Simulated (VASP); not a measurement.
**AgBr in VASP: one cell, several levels of theory**

What does VASP give for AgBr built on the rocksalt prototype, under -1.5 % strain along x alone, the cell held fixed? Runs: PBE, r2SCAN. The results are then set beside those of the unnamed code for the same cell.

The runs shown are made with VASP 6.6.1. PAW datasets, plane waves. The values are computed, spin-unpolarised, and not measurements.

### 1 The structure to begin with

The cell comes from an earlier relaxation with r2SCAN in another program, then strained, with the atoms relaxed again.

Space group I4/mmm (No. 139), tetragonal; a = 4.091 Å, c = 5.699 Å in the conventional setting, 23.84 Å³ an atom. Ag has 6 Br at 2.85–2.89 Å; Br has 6 Ag at 2.85–2.89 Å.

The structure in full:

```cif
data_structure
_symmetry_space_group_name_H-M 'P 1'
_symmetry_Int_Tables_number 1
_cell_length_a 4.0909
_cell_length_b 4.0604
_cell_length_c 4.0604
_cell_angle_alpha 60.499
_cell_angle_beta 59.751
_cell_angle_gamma 59.751
_cell_volume 47.69
loop_
_atom_site_label
_atom_site_type_symbol
_atom_site_fract_x
_atom_site_fract_y
_atom_site_fract_z
_atom_site_occupancy
Ag1 Ag 0.00000 0.00000 0.00000 1
Br1 Br 0.50000 0.50000 0.50000 1
```

### 2 Single point with PBE

INCAR reads:

```
ENCUT = 520.000000
SIGMA = 0.020000
EDIFF = 1.00e-07
GGA = PE
PREC = Accurate
IBRION = -1
ISIF = 2
ISMEAR = -1
NBANDS = 16
NELM = 120
NSW = 0
LASPH = .TRUE.
LCHARG = .TRUE.
LELF = .TRUE.
LWAVE = .FALSE.
LREAL = .FALSE.
```

KPOINTS reads:

```
KPOINTS created by Atomic Simulation Environment
0
Gamma
8 8 8
0 0 0
```

KPOINTS_OPT reads:

```
special points
7
Reciprocal
0.0000000000 0.0000000000 0.0000000000 1
0.5000000000 0.0000000000 0.5000000000 1
0.6250000000 0.2500000000 0.6250000000 1
0.3750000000 0.3750000000 0.7500000000 1
0.5000000000 0.5000000000 0.5000000000 1
0.5000000000 0.2500000000 0.7500000000 1
0.0000000000 0.0000000000 0.5000000000 1
```

POSCAR reads:

```
Ag Br
 1.0000000000000000
     0.0000000000000000    2.8927333558999999    2.8927333558999999
     2.8493423555000001    0.0000000000000000    2.8927333558999999
     2.8493423555000001    2.8927333558999999    0.0000000000000000
 Ag  Br
   1   1
Cartesian
  0.0000000000000000  0.0000000000000000  0.0000000000000000
  2.8493423555000001  2.8927333558999999  2.8927333558999999
```

The run uses the recommended PBE PAW datasets (18 valence electrons a neutral cell).

On the command line:

```console
$ mpirun -np 1 vasp_std
```

Standard output, without the iteration lines:

```text
POSCAR found type information on POSCAR AgBr
 POSCAR found :  2 types and       2 ions
 LDA part: xc-table for (Slater+PW92), standard interpolation
 POSCAR, INCAR and KPOINTS ok, starting setup
 FFT: planning ... GRIDC
 FFT: planning ... GRID_SOFT
 FFT: planning ... GRID
 WAVECAR not read
 entering main loop
 Start KPOINTS_OPT (optional k-point list driver)
k-point batch [1-7\7]
```

OSZICAR:

```text
N       E                     dE             d eps       ncg     rms          rms(c)
DAV:   1     0.989247055707E+02    0.98925E+02   -0.83891E+03  1904   0.996E+02
DAV:   2    -0.159168086742E+01   -0.10052E+03   -0.93142E+02  2360   0.215E+02
DAV:   3    -0.508659776171E+01   -0.34949E+01   -0.34876E+01  2256   0.419E+01
DAV:   4    -0.510495171725E+01   -0.18354E-01   -0.18353E-01  2448   0.333E+00
DAV:   5    -0.510512987765E+01   -0.17816E-03   -0.17816E-03  2288   0.318E-01    0.587E+00
DAV:   6    -0.499175452263E+01    0.11338E+00   -0.17866E-01  2384   0.600E+00    0.385E+00
DAV:   7    -0.498751732394E+01    0.42372E-02   -0.60639E-02  2136   0.163E+00    0.156E+00
DAV:   8    -0.498756287322E+01   -0.45549E-04   -0.40415E-03  2304   0.638E-01    0.253E-01
DAV:   9    -0.498758787777E+01   -0.25005E-04   -0.50138E-04  2328   0.234E-01    0.327E-02
DAV:  10    -0.498760940288E+01   -0.21525E-04   -0.35007E-05  2432   0.779E-02    0.195E-02
DAV:  11    -0.498761609976E+01   -0.66969E-05   -0.13437E-05  2168   0.293E-02    0.631E-03
DAV:  12    -0.498761590348E+01    0.19627E-06   -0.11064E-06  2216   0.963E-03    0.203E-03
DAV:  13    -0.498761582535E+01    0.78135E-07   -0.17541E-07  2216   0.383E-03
   1 F= -.49876158E+01 E0= -.49876158E+01  d E =-.847987E-09
       N       E                     dE             ncg
DAV:   1     0.270005059606E+04   -0.29494E+04      232
DAV:   2     0.201446872694E+04   -0.68558E+03      280
DAV:   3     0.199129309070E+04   -0.23176E+02      272
DAV:   4     0.199116742173E+04   -0.12567E+00      288
DAV:   5     0.199116601403E+04   -0.14077E-02      280
DAV:   6     0.199116599006E+04   -0.23976E-04      288
DAV:   7     0.199116598957E+04   -0.48896E-06      280
DAV:   8     0.199116598956E+04   -0.89562E-08      240
```

The lines after F= are the extra pass for the points of KPOINTS_OPT, at fixed density; their E is not a total energy.

OUTCAR, selected sections:

```text
k-points           NKPTS =     59   k-points in BZ     NKDIM =     59   number of bands    NBANDS=     16

   NELECT =      18.0000    total number of electrons

   dimension x,y,z NGX =    30 NGY =   30 NGZ =   30
   dimension x,y,z NGXF=    60 NGYF=   60 NGZF=   60

  energy-cutoff  :      520.00
  volume of cell :       47.69
      direct lattice vectors                 reciprocal lattice vectors
     0.000000000  2.892733356  2.892733356    -0.175479089  0.172846902  0.172846902
     2.849342356  0.000000000  2.892733356     0.175479089 -0.172846902  0.172846902
     2.849342356  2.892733356  0.000000000     0.175479089  0.172846902 -0.172846902

 k-points in reciprocal lattice and weights: KPOINTS created by Atomic Simulation Env
   0.00000000  0.00000000  0.00000000       0.002
   0.12500000  0.00000000  0.00000000       0.016
   0.25000000  0.00000000  0.00000000       0.016
   0.37500000  0.00000000  0.00000000       0.016
   0.50000000  0.00000000  0.00000000       0.008
   0.12500000  0.12500000  0.00000000       0.008
   0.25000000  0.12500000  0.00000000       0.031
   0.37500000  0.12500000  0.00000000       0.031
[... 51 more k-points ...]

 E-fermi :   3.8942

 k-point     1 :       0.0000    0.0000    0.0000
  band No.  band energies     occupation
      1     -11.5105      2.00000
      2       0.7444      2.00000
      3       0.7444      2.00000
      4       0.7509      2.00000
      5       0.7605      2.00000
      6       0.7785      2.00000
      7       1.5761      2.00000
      8       1.6317      2.00000
      9       1.6317      2.00000
     10       4.1934      0.00000
     11      13.4193      0.00000
     12      13.4193      0.00000
     13      13.4672      0.00000
     14      14.6840      0.00000
     15      15.1571      0.00000
     16      15.1571      0.00000

 k-point     2 :       0.1250    0.0000    0.0000
  band No.  band energies     occupation
      1     -11.4512      2.00000
      2       0.3437      2.00000
      3       0.3755      2.00000
      4       0.4116      2.00000
      5       0.7899      2.00000
      6       0.8069      2.00000
      7       1.2671      2.00000
      8       2.0729      2.00000
      9       2.0777      2.00000
     10       5.0352      0.00000
     11      12.0968      0.00000
     12      12.9943      0.00000
     13      13.1301      0.00000
     14      14.3976      0.00000
     15      14.4671      0.00000
     16      14.8621      0.00000

 k-point     3 :       0.2500    0.0000    0.0000
  band No.  band energies     occupation
      1     -11.3018      2.00000
      2      -0.5848      2.00000
      3      -0.1655      2.00000
      4      -0.1268      2.00000
      5       0.8980      2.00000
      6       0.9065      2.00000
      7       1.2344      2.00000
      8       2.7435      2.00000
      9       2.7790      2.00000
     10       6.3885      0.00000
     11      10.6684      0.00000
     12      11.6636      0.00000
     13      11.8481      0.00000
     14      14.6389      0.00000
     15      14.8799      0.00000
     16      14.8889      0.00000

 k-point     4 :       0.3750    0.0000    0.0000
  band No.  band energies     occupation
      1     -11.1424      2.00000
      2      -1.3899      2.00000
      3      -0.5100      2.00000
      4      -0.4649      2.00000
      5       1.0101      2.00000
      6       1.0105      2.00000
      7       1.3384      2.00000
      8       3.2682      2.00000
      9       3.3428      2.00000
     10       7.1781      0.00000
     11      10.0546      0.00000
     12      10.6149      0.00000
     13      10.7787      0.00000
     14      15.0473      0.00000
     15      15.8889      0.00000
     16      15.9527      0.00000

 k-point     5 :       0.5000    0.0000    0.0000
  band No.  band energies     occupation
      1     -11.0730      2.00000
      2      -1.6870      2.00000
      3      -0.6291      2.00000
      4      -0.5823      2.00000
      5       1.0541      2.00000
      6       1.0584      2.00000
      7       1.3951      2.00000
      8       3.4724      2.00000
      9       3.5649      2.00000
     10       7.2762      0.00000
     11      10.0667      0.00000
     12      10.2258      0.00000
     13      10.3715      0.00000
     14      15.7489      0.00000
     15      16.6379      0.00000
     16      16.7600      0.00000

 k-point     6 :       0.1250    0.1250    0.0000
  band No.  band energies     occupation
      1     -11.4351      2.00000
      2      -0.0658      2.00000
      3       0.6261      2.00000
      4       0.6642      2.00000
      5       0.7057      2.00000
      6       0.7755      2.00000
      7       1.6553      2.00000
      8       1.7098      2.00000
      9       1.8375      2.00000
     10       5.3484      0.00000
     11      12.2107      0.00000
     12      12.3706      0.00000
     13      12.9913      0.00000
     14      13.0717      0.00000
     15      16.3084      0.00000
     16      16.3302      0.00000

 k-point     7 :       0.2500    0.1250    0.0000
  band No.  band energies     occupation
      1     -11.3217      2.00000
      2      -0.5985      2.00000
      3       0.1697      2.00000
      4       0.2283      2.00000
      5       0.7802      2.00000
      6       0.9101      2.00000
      7       1.3373      2.00000
      8       2.0612      2.00000
      9       2.5123      2.00000
     10       6.4637      0.00000
     11      10.5626      0.00000
     12      11.5096      0.00000
     13      12.5337      0.00000
     14      13.5516      0.00000
     15      16.0042      0.00000
     16      16.1653      0.00000

 k-point     8 :       0.3750    0.1250    0.0000
  band No.  band energies     occupation
      1     -11.1700      2.00000
      2      -1.1321      2.00000
      3      -0.3911      2.00000
      4      -0.2421      2.00000
      5       0.8992      2.00000
      6       1.0267      2.00000
      7       1.3235      2.00000
      8       2.6638      2.00000
      9       3.0070      2.00000
     10       7.4005      0.00000
     11       9.3536      0.00000
     12      11.1155      0.00000
     13      11.6243      0.00000
     14      14.3997      0.00000
     15      16.1880      0.00000
     16      16.6097      0.00000

 k-point     9 :       0.5000    0.1250    0.0000
  band No.  band energies     occupation
      1     -11.0699      2.00000
      2      -1.5025      2.00000
      3      -0.5865      2.00000
      4      -0.5188      2.00000
      5       1.0113      2.00000
      6       1.0673      2.00000
      7       1.3700      2.00000
      8       3.0440      2.00000
      9       3.2180      2.00000
     10       7.8191      0.00000
     11       8.8437      0.00000
     12      10.8474      0.00000
     13      11.2412      0.00000
     14      15.3595      0.00000
     15      16.8198      0.00000
     16      17.0960      0.00000

 k-point    10 :      -0.3750    0.1250   -0.0000
  band No.  band energies     occupation
      1     -11.0885      2.00000
      2      -1.4623      2.00000
      3      -0.5865      2.00000
      4      -0.4416      2.00000
      5       1.0183      2.00000
      6       1.0428      2.00000
      7       1.3714      2.00000
      8       2.7139      2.00000
      9       3.4953      2.00000
     10       7.8733      0.00000
     11       9.0534      0.00000
     12      10.6670      0.00000
     13      11.1064      0.00000
     14      15.5816      0.00000
     15      15.9201      0.00000
     16      17.1707      0.00000

 k-point    11 :      -0.2500    0.1250    0.0000
  band No.  band energies     occupation
      1     -11.2129      2.00000
      2      -1.0093      2.00000
      3      -0.4258      2.00000
      4      -0.0405      2.00000
      5       0.9180      2.00000
      6       0.9831      2.00000
      7       1.3531      2.00000
      8       2.1999      2.00000
      9       3.3350      2.00000
     10       7.2647      0.00000
     11       9.9588      0.00000
     12      11.0708      0.00000
     13      11.2199      0.00000
     14      14.4098      0.00000
     15      15.8244      0.00000
     16      16.5282      0.00000

 k-point    12 :      -0.1250    0.1250   -0.0000
  band No.  band energies     occupation
      1     -11.3622      2.00000
      2      -0.3141      2.00000
      3      -0.0831      2.00000
      4       0.3988      2.00000
      5       0.8301      2.00000
      6       0.8840      2.00000
      7       1.4255      2.00000
      8       1.7707      2.00000
      9       2.7809      2.00000
     10       6.0318      0.00000
     11      11.4929      0.00000
     12      11.5146      0.00000
     13      12.3945      0.00000
     14      13.7394      0.00000
     15      15.4612      0.00000
     16      15.7598      0.00000

[... the tables of k-points 13 to 59 left out ...]

  Total        0.6599243      0.5064323      0.5064323      0.0000000      0.0000000      0.0000000
  in kB       22.1724299     17.0153377     17.0153377      0.0000000      0.0000000      0.0000000
  external PRESSURE =      18.7343684 kB  Pullay stress =       0.0000000 kB

 POSITION                                       TOTAL-FORCE (eV/Angst)
 -----------------------------------------------------------------------------------
      0.00000      0.00000      0.00000         0.000000      0.000000      0.000000
      2.84934      2.89273      2.89273         0.000000      0.000000      0.000000
 -----------------------------------------------------------------------------------
    total drift:                               -0.000000      0.000000      0.000000

  FREE ENERGIE OF THE ION-ELECTRON SYSTEM (eV)
  ---------------------------------------------------
  free  energy   TOTEN  =        -4.9876158253 eV

  energy  without entropy=       -4.9876158245  energy(sigma->0) =       -4.98761582
```

Hardware: 1 MPI rank of Intel Xeon 6975P-C, shared host.

The levels at the points of KPOINTS_OPT are read from vasprun.xml.

Levels at the named points, in eV from the top of band v (v: the last filled band by count, c: the next):

```
point    v−1      v     c   c+1
    Γ  -1.93  -1.93  0.63  9.85
    X  -2.40  -2.31  1.58  7.05
    U  -2.04  -1.22  2.95  6.80
    K  -2.04  -1.22  2.95  6.80
    L  -0.09   0.00  3.71  6.50
    W  -2.27  -1.54  3.85  7.17
```

PBE gives an indirect gap of 0.63 eV, from L to Γ; the least direct gap is 2.56 eV. Pressure: 1.87 GPa; the forces vanish within 0.01 eV/Å.

The maps below are laid out on this run's own conventional cell (a, b, c = 4.091, 4.091, 5.699 Å).

Density in a lattice plane of the grid's cell (edges 4.09 and 5.70 Å, at 0.000 of the third edge), which holds Ag and Br.

Ten even steps from ' ' (-0.65 e/Å³) to '@' (7.97 e/Å³):
```
##**==::....              ....::==**
==--::....                  ....::--
::......                      ......
......                          ....
....                              ..
........                      ......
..........                  ........
::::::......              ......::::
............              ..........
    ..::....              ....::..  
............              ..........
::::::......              ......::::
..........                  ........
........                      ......
....                              ..
......                          ....
::......                      ......
==--::....                  ....::--
##**==::....              ....::==**
@@%%++--....              ....--++%%
```
Columns run along the first of these edges and rows up along the second, over one cell in 18 and 20 even steps from the bottom left corner. Atoms in the plane (fractional): Ag at (0.00, 0.00), Br at (0.00, 0.50).

ELF in the same plane.

Values, 12 rows by 8 columns:
```
0.04 0.16 0.20 0.07 0.04 0.07 0.20 0.16
0.25 0.21 0.11 0.04 0.02 0.04 0.11 0.21
0.24 0.21 0.11 0.03 0.01 0.03 0.11 0.21
0.85 0.80 0.53 0.10 0.02 0.10 0.53 0.80
0.77 0.86 0.78 0.24 0.03 0.24 0.78 0.86
0.38 0.80 0.83 0.31 0.04 0.31 0.83 0.80
0.77 0.86 0.78 0.24 0.03 0.24 0.78 0.86
0.85 0.80 0.53 0.10 0.02 0.10 0.53 0.80
0.24 0.21 0.11 0.03 0.01 0.03 0.11 0.21
0.25 0.21 0.11 0.04 0.02 0.04 0.11 0.21
0.04 0.16 0.20 0.07 0.04 0.07 0.20 0.16
0.01 0.04 0.23 0.08 0.04 0.08 0.23 0.04
```
Columns run along the first of these edges and rows up along the second, over one cell in 8 and 12 even steps from the bottom left corner. Atoms in the plane (fractional): Ag at (0.00, 0.00), Br at (0.00, 0.50).

Both are smooth fields of the valence electrons: close to the nuclei they are not physical.

The highest ELF values outside the cores: 0.88 in the shell around Br, 0.8 Å from Br.

(Part 1 of 2 ends here.)

Wall times with 2 atoms in the input: PBE single point, 19 s; r2SCAN single point, 85 s. They ran on one MPI rank of Intel Xeon 6975P-C. This isn't a like-for-like benchmark. The machines were shared with other jobs.
